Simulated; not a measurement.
Relaxing As2Se

Method: DFT r2SCAN, scalar-relativistic, plane waves, PAW. Cutoff 500 eV, Γ-centred k mesh, Gaussian smearing, no spin polarisation in the final step.

As2Se was placed on the anti-rutile structure type (P4_2/mnm, No. 136), with Se in place of Ti, As in place of O, at a guessed volume.

```
CELL_PARAMETERS angstrom
5.96144 0.00000 0.00000
0.00000 5.96144 0.00000
0.00000 0.00000 3.83977
ATOMIC_POSITIONS crystal
As 0.30600 0.30600 0.00000
As 0.19400 0.80600 0.50000
As 0.69400 0.69400 0.00000
As 0.80600 0.19400 0.50000
Se 0.00000 0.00000 0.00000
Se 0.50000 0.50000 0.50000
```

Cell and atoms relax at zero pressure; the relaxation can't lower the symmetry of the start. After a coarse first stage the cell is made exact in the group found at 0.06 Å.

Energies over the elements count from the elements' standard structures at the same level, with no empirical corrections.

Describe the relaxed structure.

It keeps P4_2/mnm (No. 136), but not the shape of the type it started on. Conventional cell: a = 5.648 Å, c = 5.020 Å. Around As lie 1 As at 2.33 Å and 3 Se at 2.77–2.83 Å; around Se lie 6 As at 2.77–2.83 Å.

```cif
data_structure
_symmetry_space_group_name_H-M 'P4_2/mnm'
_symmetry_Int_Tables_number 136
_cell_length_a 5.6483
_cell_length_b 5.6483
_cell_length_c 5.0202
_cell_angle_alpha 90.000
_cell_angle_beta 90.000
_cell_angle_gamma 90.000
_cell_volume 160.16
loop_
_atom_site_label
_atom_site_type_symbol
_atom_site_symmetry_multiplicity
_atom_site_Wyckoff_symbol
_atom_site_fract_x
_atom_site_fract_y
_atom_site_fract_z
_atom_site_occupancy
As1 As 4 f 0.35415 0.35415 0.00000 1
Se1 Se 2 a 0.00000 0.00000 0.00000 1
```

What are its volume, energy, density and gap?

The volume per atom is 26.69 Å³. The density is 4.74 g/cm³. The energy over the elements is 0.74 eV/atom. The gap on the 8×8×8 mesh is 0 eV (a metal).

The final run used a 8×8×8 mesh on its 6-atom cell and 0.10 eV smearing. The k mesh leaves about 4 meV/atom of noise in metals. A structure relaxed within its symmetry needn't be a true minimum.

Cost: 4 runs of about 27 core-minutes in all, on Arm Neoverse V2 (shared hosts).